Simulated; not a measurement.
**NaLaS2: a short molecular-dynamics run**

A trajectory of NaLaS2, an element-swapped structure with 4 atoms that was not relaxed first: 40 steps of 1.5 fs at constant energy, with velocities drawn for 300 K.

All numbers below are computed with an electronic-structure code (DFT PBE, plane waves, PAW, scalar-relativistic, no spin polarisation).

## 1. The starting structure

The cell holds 4 atoms (LaNaS2): a = 4.036 Å, b = 4.036 Å, c = 7.180 Å, α = 73.68°, β = 106.32°, γ = 120.00°.

Structure file:

```
La S Na
1.0
     4.03588    0.00000    0.00000
    -2.01794    3.49518    0.00000
    -2.01794    1.16506    6.79102
La S Na
1 2 1
Direct
  0.00000 0.00000 0.00000
  0.25731 0.74269 0.77193
  0.74269 0.25731 0.22807
  0.50000 0.50000 0.50000
```

## 2. The run

The input, input.yaml:

```yaml
crystal:
  lattice:
    - [4.0358808, 0.0, 0.0]
    - [-2.0179404, 3.4951753, 9.4e-07]
    - [-2.0179404, 1.1650566, 6.79101631]
  atoms:
    - { symbol: La, position: [0.0, 0.0, 0.0] }
    - { symbol: S, position: [0.25731, 0.74269, 0.77193] }
    - { symbol: S, position: [0.74269, 0.25731, 0.22807] }
    - { symbol: Na, position: [0.5, 0.5, 0.5] }
kpoints:
  mp_grid: { grid: [4, 4, 2] }
magnetization:
  spin_polarized: false
scf:
  occupations: { method: cold, width: 0.15 }
hamiltonian:
  pseudopotentials: { kind: paw }
  xc: pbe
basis:
  ecutwfc: 420
md:
  timestep: 1.5
  n_steps: 40
  ensemble: nve
  temperature: 300.0
  initial_velocities: maxwell_boltzmann
  seed: 304551
```

Launch:

```bash
> dft run input.yaml --threads 2 --pin off --max-ram 2560MiB --backend cpu --events-out ev --progress --plain --runs-dir out
```

Before running it: what results should come out? Wanted: temperature, first and last step; temperature, second half; potential energy, second half; largest change of the total energy; mean square displacement, second half.

**Answer**, as computed:

| quantity | value |
| --- | --- |
| length | 40 steps of 1.5 fs |
| temperature, first and last step | 300 and 177 K |
| temperature, second half | mean 259 K, from 177 to 298 K |
| potential energy, second half | +4 meV/atom from the start |
| largest change of the total energy | 0.02 meV/atom |
| mean square displacement, second half | Na 0.027, S 0.023, La 0.000 Å² |

**Reading.** The temperature starts at 300 K and averages 259 K in the second half, where it ranges from 177 to 298 K. The total energy strays from its start by at most 0.02 meV/atom, under 0.1 % of the mean kinetic energy, so a step of 1.5 fs is short enough over this time. No atom gets farther than 0.20 Å from its start, with the drift of the whole removed, against a typical distance of 2.8 Å between sites at the start. A run of 60 fs with 4 atoms shows the motion but fixes no equilibrium value. The k-mesh is coarse for this cell.

Cost: the run behind this (4 atoms in its input) took 34 s of wall time on 2 threads of Arm Neoverse V2, with a peak memory of 0.35 GiB. The host was shared with other jobs. The program was a development build.
